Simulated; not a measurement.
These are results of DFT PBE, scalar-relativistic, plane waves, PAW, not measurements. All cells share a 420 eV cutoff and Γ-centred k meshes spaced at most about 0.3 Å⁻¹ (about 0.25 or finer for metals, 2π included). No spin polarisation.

All energies are static (0 K, no zero-point motion).

Two forms of CaSi3N2 were relaxed alike.

A. Space group Cmmm (No. 65), orthorhombic, a = 5.988 Å, b = 11.355 Å, c = 2.801 Å. Ca is surrounded by 2 Ca at 2.80 Å, 6 Si at 2.99–3.09 Å and 8 N at 3.51 Å; Si on a site of symmetry mmm has 4 N at 1.83 Å, 2 Si at 2.80 Å and 2 Ca at 2.99 Å; around Si on a site of symmetry m2m lie 1 N at 1.75 Å, 2 Si at 2.80 Å, 2 Si at 3.00 Å and 2 Ca at 3.09 Å; around N lie 3 Si at 1.75–1.83 Å, 1 N at 2.36 Å, 2 N at 2.80 Å, 4 Si at 3.30–3.38 Å and 4 Ca at 3.51 Å.

B. Space group P6_3/mmc (No. 194), hexagonal, a = 6.853 Å, c = 7.728 Å. Ca has 6 Si at 3.26 Å; Si is surrounded by 2 Si at 2.30 Å and 2 Ca at 3.26 Å; N has 1 N at 1.10 Å.

**Question.** Which would you expect to be lower, and how large is the difference?

**Answer.** A is lower, by 0.39 eV/atom. A has space group Cmmm (No. 65), 15.9 Å³/atom and no gap on its mesh; B has space group P6_3/mmc (No. 194), 26.2 Å³/atom and no gap. The shortest distance is 1.75 Å (Si–N) in A and 1.10 Å (N–N) in B. B holds Si–Si units of three or more atoms (shortest 2.30 Å) and N–N pairs as short as in free N₂ molecules (shortest 1.10 Å); in A the shortest Si–Si distance is 2.80 Å, near bonding range too and the shortest N–N distance is 2.36 Å. The denser one is the lower, and pressure would at first widen the difference. Even the lower one lies +0.11 eV/atom against the reference forms of the elements (uncorrected), a margin that errors in the energy of the gaseous reference can exceed. Both come from invented guesses. The lowest form computed isn't among them: it has space group P-3m1 (No. 164), 11.8 Å³/atom and lies 0.33 eV/atom below the best shown.

A magnetic state wasn't ruled out in cells without spin, among them Cmmm, P6_3/mmc. Cells relaxed within their symmetry can be saddle points. Some structure types and database cells were kept out of the candidates from the start, so a known form may be missing.
